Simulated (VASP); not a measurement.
# Mg₁₄O₁₃: formation energy: Mg on O

Mg₁₄O₁₃, defect, 54 atoms in the cell. PBE, supercell with a point defect; PAW potentials Mg, O (PBE set).

Defect: Mg on O; Atoms relaxed: yes.

## Input

INCAR.step1:
```
PREC = Accurate ; ENCUT = 600
EDIFF = 1E-7 ; ISMEAR = 0
SIGMA = 0.05 ; ALGO = Normal
LREAL = F ; LASPH = T
NELM = 100 ; LWAVE = F
LCHARG = F ; IBRION = 2
NSW = 30 ; ISIF = 3
EDIFFG = -0.005 ; KPAR = 4
```

INCAR.step2:
```
PREC = Accurate ; ENCUT = 300
EDIFF = 1E-6 ; ISMEAR = 1
SIGMA = 0.15 ; ALGO = Normal
LREAL = F ; LASPH = T
NELM = 100 ; LWAVE = F
LCHARG = F ; IBRION = 2
NSW = 25 ; ISIF = 3
EDIFFG = -0.01 ; KPAR = 4
```

INCAR.step3, as INCAR.step2 but for:
```
- ENCUT = 300
- IBRION = 2
- NSW = 25
- ISIF = 3
- EDIFFG = -0.01
+ ENCUT = 500
```

INCAR.step4:
```
PREC = Accurate ; ENCUT = 500
EDIFF = 1E-6 ; ISMEAR = 0
SIGMA = 0.02 ; ALGO = Normal
LREAL = F ; LASPH = T
NELM = 100 ; LWAVE = F
LCHARG = F ; IBRION = 2
NSW = 20 ; EDIFFG = -0.02
ISPIN = 2 ; NUPDOWN = 2
MAGMOM = 1 1
```

INCAR.step5:
```
PREC = Accurate ; ENCUT = 500
EDIFF = 1E-6 ; ISMEAR = 0
SIGMA = 0.05 ; ALGO = Normal
LREAL = Auto ; LASPH = T
NELM = 100 ; LWAVE = F
LCHARG = F ; ISYM = 2
KPAR = 2 ; NCORE = 2
```

INCAR.step6, as INCAR.step5 but for:
```
- EDIFF = 1E-6
- ISYM = 2
+ EDIFF = 1E-5
+ ISYM = 0
+ IBRION = 2
+ NSW = 60
+ EDIFFG = -0.03
+ POTIM = 0.4
```

KPOINTS.step1:
```
k-points
0
Gamma
  9 9 9
```

KPOINTS.step2:
```
k-points
0
Gamma
  12 12 7
```

KPOINTS.step4:
```
k-points
0
Gamma
  1 1 1
```

KPOINTS.step5:
```
k-points
0
Gamma
  2 2 2
```

POSCAR.step1:
```
MgO
1.0
    0.0000000000      2.0970013900      2.0970013900
    2.0970013900      0.0000000000      2.0970013900
    2.0970013900      2.0970013900      0.0000000000
Mg O
1 1
Direct
    0.0000000000      0.0000000000      0.0000000000
    0.5000000000      0.5000000000      0.5000000000
```

POSCAR.step2:
```
Mg
1.0
    3.2093000000      0.0000000000      0.0000000000
   -1.6046500000      2.7793353300      0.0000000000
    0.0000000000      0.0000000000      5.2103000000
Mg
2
Direct
    0.6666666700      0.3333333300      0.7500000000
    0.3333333300      0.6666666700      0.2500000000
```

POSCAR.step3:
```
Mg
1.0
    3.2082958615      0.0000000000      0.0000000000
   -1.6041479308      2.7784657206      0.0000000000
    0.0000000000      0.0000000000      5.1236394800
Mg
2
Direct
    0.6666666700      0.3333333300      0.7500000000
    0.3333333300      0.6666666700      0.2500000000
```

POSCAR.step4:
```
O
1.0
    9.0000000000      0.0000000000      0.0000000000
    0.0000000000      9.5000000000      0.0000000000
    0.0000000000      0.0000000000     10.0000000000
O
2
Direct
    0.5000000000      0.5000000000      0.4385000000
    0.5000000000      0.5000000000      0.5615000000
```

POSCAR.step5:
```
MgO
1.0
    0.0000000000      6.3675189728      6.3675189728
    6.3675189728      0.0000000000      6.3675189728
    6.3675189728      6.3675189728      0.0000000000
Mg O
27 27
Direct
    0.0000000000      0.0000000000      0.0000000000
    0.0000000000      0.0000000000      0.3333333330
    0.0000000000      0.0000000000      0.6666666670
    0.0000000000      0.3333333330      0.0000000000
    0.0000000000      0.3333333330      0.3333333330
    0.0000000000      0.3333333330      0.6666666670
    0.0000000000      0.6666666670      0.0000000000
    0.0000000000      0.6666666670      0.3333333330
    0.0000000000      0.6666666670      0.6666666670
    0.3333333330      0.0000000000      0.0000000000
    0.3333333330      0.0000000000      0.3333333330
    0.3333333330      0.0000000000      0.6666666670
    0.3333333330      0.3333333330      0.0000000000
    0.3333333330      0.3333333330      0.3333333330
    0.3333333330      0.3333333330      0.6666666670
    0.3333333330      0.6666666670      0.0000000000
    0.3333333330      0.6666666670      0.3333333330
    0.3333333330      0.6666666670      0.6666666670
    0.6666666670      0.0000000000      0.0000000000
    0.6666666670      0.0000000000      0.3333333330
    0.6666666670      0.0000000000      0.6666666670
    0.6666666670      0.3333333330      0.0000000000
    0.6666666670      0.3333333330      0.3333333330
    0.6666666670      0.3333333330      0.6666666670
    0.6666666670      0.6666666670      0.0000000000
    0.6666666670      0.6666666670      0.3333333330
    0.6666666670      0.6666666670      0.6666666670
    0.1666666670      0.1666666670      0.1666666670
    0.1666666670      0.1666666670      0.5000000000
    0.1666666670      0.1666666670      0.8333333330
    0.1666666670      0.5000000000      0.1666666670
    0.1666666670      0.5000000000      0.5000000000
    0.1666666670      0.5000000000      0.8333333330
    0.1666666670      0.8333333330      0.1666666670
    0.1666666670      0.8333333330      0.5000000000
    0.1666666670      0.8333333330      0.8333333330
    0.5000000000      0.1666666670      0.1666666670
    0.5000000000      0.1666666670      0.5000000000
    0.5000000000      0.1666666670      0.8333333330
    0.5000000000      0.5000000000      0.1666666670
    0.5000000000      0.5000000000      0.5000000000
    0.5000000000      0.5000000000      0.8333333330
    0.5000000000      0.8333333330      0.1666666670
    0.5000000000      0.8333333330      0.5000000000
    0.5000000000      0.8333333330      0.8333333330
    0.8333333330      0.1666666670      0.1666666670
    0.8333333330      0.1666666670      0.5000000000
    0.8333333330      0.1666666670      0.8333333330
    0.8333333330      0.5000000000      0.1666666670
    0.8333333330      0.5000000000      0.5000000000
    0.8333333330      0.5000000000      0.8333333330
    0.8333333330      0.8333333330      0.1666666670
    0.8333333330      0.8333333330      0.5000000000
    0.8333333330      0.8333333330      0.8333333330
```

POSCAR.step6:
```
Mg14O13
1.0
    0.0000000000      6.3675189728      6.3675189728
    6.3675189728      0.0000000000      6.3675189728
    6.3675189728      6.3675189728      0.0000000000
Mg O
28 26
Direct
    0.0000000000      0.0000000000      0.0000000000
    0.0012014100      0.0028189940      0.3312995740
    0.0000000000      0.0000000000      0.6666666670
    0.9991283890      0.3364821260      0.9975108040
    0.9966706030      0.3322497090      0.3426148130
    0.0000000000      0.3333333330      0.6666666670
    0.0000000000      0.6666666670      0.0000000000
    0.0000000000      0.6666666670      0.3333333330
    0.0000000000      0.6666666670      0.6666666670
    0.3354848780      0.9981154360      0.9939379840
    0.3360345420      0.9894778480      0.3292501100
    0.3333333330      0.0000000000      0.6666666670
    0.3329250110      0.3317471580      0.9969846970
    0.3333333330      0.3333333330      0.3333333330
    0.3333333330      0.3333333330      0.6666666670
    0.3333333330      0.6666666670      0.0000000000
    0.3333333330      0.6666666670      0.3333333330
    0.3333333330      0.6666666670      0.6666666670
    0.6666666670      0.0000000000      0.0000000000
    0.6666666670      0.0000000000      0.3333333330
    0.6666666670      0.0000000000      0.6666666670
    0.6666666670      0.3333333330      0.0000000000
    0.6666666670      0.3333333330      0.3333333330
    0.6666666670      0.3333333330      0.6666666670
    0.6666666670      0.6666666670      0.0000000000
    0.6666666670      0.6666666670      0.3333333330
    0.6666666670      0.6666666670      0.6666666670
    0.1647035790      0.1662740490      0.1702002250
    0.1682449890      0.1642874040      0.5049705390
    0.1613898860      0.1741578100      0.8344326630
    0.1617982080      0.5002041610      0.1721319040
    0.1666666670      0.5000000000      0.5000000000
    0.1688182110      0.4992304700      0.8283078280
    0.1686768690      0.8303180300      0.1633372690
    0.1667608950      0.8354691730      0.5012563760
    0.1666666670      0.8333333330      0.8333333330
    0.5041146320      0.1674833110      0.1617353900
    0.5000000000      0.1666666670      0.5000000000
    0.4961130860      0.1800706310      0.8293050770
    0.5000000000      0.5000000000      0.1666666670
    0.5000000000      0.5000000000      0.5000000000
    0.5000000000      0.5000000000      0.8333333330
    0.4990655700      0.8359324620      0.1725166690
    0.5000000000      0.8333333330      0.5000000000
    0.5000000000      0.8333333330      0.8333333330
    0.8450568950      0.1672555930      0.1640989480
    0.8329250110      0.1693207620      0.5086689970
    0.8333333330      0.1666666670      0.8333333330
    0.8391754830      0.4982881870      0.1607931070
    0.8333333330      0.5000000000      0.5000000000
    0.8333333330      0.5000000000      0.8333333330
    0.8333333330      0.8333333330      0.1666666670
    0.8333333330      0.8333333330      0.5000000000
    0.8333333330      0.8333333330      0.8333333330
```

Commands (each step's output is kept before the next begins):
```
cat potpaw_PBE.64/Mg/POTCAR potpaw_PBE.64/O/POTCAR > POTCAR
cp INCAR.step1 INCAR
cp KPOINTS.step1 KPOINTS
cp POSCAR.step1 POSCAR
mpirun -np 4 vasp_std > vasp.out
cat potpaw_PBE.64/Mg/POTCAR > POTCAR
rm WAVECAR CHG
cp INCAR.step2 INCAR
cp KPOINTS.step2 KPOINTS
cp POSCAR.step2 POSCAR
mpirun -np 4 vasp_std > vasp.out
rm WAVECAR CHG
cp INCAR.step3 INCAR
cp POSCAR.step3 POSCAR
mpirun -np 4 vasp_std > vasp.out
cat potpaw_PBE.64/O/POTCAR > POTCAR
rm WAVECAR CHG
cp INCAR.step4 INCAR
cp KPOINTS.step4 KPOINTS
cp POSCAR.step4 POSCAR
mpirun -np 4 vasp_gam > vasp.out
cat potpaw_PBE.64/Mg/POTCAR potpaw_PBE.64/O/POTCAR > POTCAR
rm WAVECAR CHG
cp INCAR.step5 INCAR
cp KPOINTS.step5 KPOINTS
cp POSCAR.step5 POSCAR
mpirun -np 4 vasp_std > vasp.out
rm WAVECAR CHG
cp INCAR.step6 INCAR
cp POSCAR.step6 POSCAR
mpirun -np 4 vasp_std > vasp.out
```

## Result

- Formation energy (eV): 11.52
- Host's energy of formation (eV/atom): -2.732
- Pressure added in the cell (GPa): 9.3

Formation energy by chemical limit:

| Limit | eV |
|---|---|
| Mg-rich | 11.52 |
| O-rich | 22.45 |

Elements' reference energies:

| Element | eV/atom |
|---|---|
| Mg | -1.507 |
| O | -4.941 |

Supercell on the primitive cell's vectors: (3 0 0), (0 3 0), (0 0 3).

Limits: PBE's gap of the host is below the measured one, so levels near the band edges can shift or sink into the bands; one value given alone is for the Mg-rich limit; PBE overbinds the O2 molecule, so the value at the oxygen-rich limit, which is counted against O2, is off by some tenths of an eV an oxygen atom; the run has no spin, so unpaired electrons weren't tried.

VASP 6.6.1 took 1285 s on 4 cores (Intel Xeon 6975P-C (Granite Rapids)), a shared host.
